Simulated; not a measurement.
Stepwise reaction of diethylzinc with hydrogen, as a gas-phase model of exchange steps in deposition or etching. ΔE in kJ/mol.

Computed with an electronic-structure code on PBE0-D4/def2-TZVP structures; ΔE is electronic, products minus reactants. CBS: MP2 limit from def2 TZ/QZ plus the TZ coupled-cluster correction, frozen cores. This one scheme is used for every species. DFT in def2-TZVPP. B3LYP here is the variant with VWN-RPA as its local correlation; programs differ in this. Scalar relativity is left out up to krypton. One conformer a species, not always the lowest.

```csv
step,reaction,PBE-D4,B3LYP-D4,ωB97M-V,CCSD(T)/CBS
1,`C[CH2][Zn][CH2]C` + H₂ → `C[CH2][ZnH]` + `CC`,-47.7,-55.5,-55.0,-47.7
2,`C[CH2][ZnH]` + H₂ → `[ZnH2]` + `CC`,-46.3,-54.3,-54.3,-47.3
```

By hand: ΔE of the 2 steps together at CCSD(T)/CBS.

(-47.7) + (-47.3) = -95.0 kJ/mol, or -47.5 kJ/mol a step.

In ΔE the steps differ by no more than 0.4 kJ/mol. All are downhill at CCSD(T)/CBS. PBE-D4 differs from CCSD(T)/CBS by 0.0 to 1.0 kJ/mol a step. Isolated molecules leave out the surface, adducts and barriers. Largest T1 diagnostic: 0.016.

Wall times of runs on species here: PBE0-D4/def2-TZVP vibrational analysis (5 runs), 0.15 s to 2 min each. They ran on 2 to 4 threads of AMD EPYC 7R13 or Arm Neoverse V2 (where recorded), plus one NVIDIA H100 GPU for one of the runs. Some shared hosts and GPUs; development build.
